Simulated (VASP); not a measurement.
A VASP 6.6.1 single-point calculation on GeSe

INCAR

```
IBRION = -1
GGA = PE
SIGMA = 0.005
LWAVE = .FALSE.
EDIFF = 1E-7
ISIF = 2
ENCUT = 520
LCHARG = .FALSE.
NBANDS = 17
NELM = 120
LREAL = .FALSE.
PREC = Accurate
NSW = 0
LASPH = .TRUE.
ISMEAR = -4
```

KPOINTS

```
KPOINTS created by Atomic Simulation Environment
0
Gamma
8 8 8
0 0 0
```

POSCAR

```
Ge Se
 1.0000000000000000
     0.0000000000000000    2.8108905653999998    2.8389994711000002
     2.8108905653999998    0.0000000000000000    2.8389994711000002
     2.8108905653999998    2.8108905653999998    0.0000000000000000
 Ge  Se
   1   1
Cartesian
  0.0000000000000000  0.0000000000000000  0.0000000000000000
  2.8108905653999998  2.8108905653999998  2.8389994711000002
```

The recommended PBE PAW datasets give the neutral cell 20 valence electrons.

Command

```
mpirun -np 1 vasp_std
```

Problem. How does this run end, and what does it give?

Solution. It converged. Results: gap between bands v and c on the k mesh 0.10 eV; least direct gap on the k mesh 0.10 eV; pressure 0.7 GPa. Band v is the last that the valence electrons fill when counted band by band, and c is the next.

OSZICAR

```
N       E                     dE             d eps       ncg     rms          rms(c)
DAV:   1     0.117942222928E+03    0.11794E+03   -0.10182E+04  2181   0.245E+03
DAV:   2     0.602257102699E+01   -0.11192E+03   -0.10843E+03  2231   0.454E+02
DAV:   3    -0.816245078747E+01   -0.14185E+02   -0.14100E+02  2338   0.101E+02
DAV:   4    -0.853389106293E+01   -0.37144E+00   -0.37120E+00  2498   0.163E+01
DAV:   5    -0.853864559889E+01   -0.47545E-02   -0.47543E-02  2407   0.221E+00    0.307E+00
DAV:   6    -0.844125496016E+01    0.97391E-01   -0.25461E-01  2951   0.323E+00    0.184E+00
DAV:   7    -0.844263534996E+01   -0.13804E-02   -0.45022E-02  2304   0.104E+00    0.881E-01
DAV:   8    -0.844459876481E+01   -0.19634E-02   -0.58723E-03  2682   0.883E-01    0.112E-01
DAV:   9    -0.844448176358E+01    0.11700E-03   -0.83524E-04  2824   0.362E-01    0.368E-02
DAV:  10    -0.844452015204E+01   -0.38388E-04   -0.98399E-05  2416   0.692E-02    0.118E-02
DAV:  11    -0.844452185357E+01   -0.17015E-05   -0.20132E-05  2852   0.629E-02    0.228E-03
DAV:  12    -0.844452190053E+01   -0.46960E-07   -0.12962E-06  2605   0.117E-02    0.159E-03
DAV:  13    -0.844452169516E+01    0.20537E-06   -0.11230E-07  2009   0.477E-03    0.482E-04
DAV:  14    -0.844452164579E+01    0.49370E-07   -0.26797E-08  1252   0.101E-03
   1 F= -.84445216E+01 E0= -.84445216E+01  d E =0.000000E+00
```

Standard output (part)

```
POSCAR found type information on POSCAR GeSe
 POSCAR found :  2 types and       2 ions
 LDA part: xc-table for (Slater+PW92), standard interpolation
 POSCAR, INCAR and KPOINTS ok, starting setup
 WAVECAR not read
 entering main loop
```

On sound settings PBE gives a gap of 0.10 eV on its mesh and a pressure of 0.7 GPa for the intended cell.

Timing: the VASP run behind this (2 atoms in its input) needed 39 s on one MPI rank of Intel Xeon Platinum 8488C. The host was shared with other jobs.
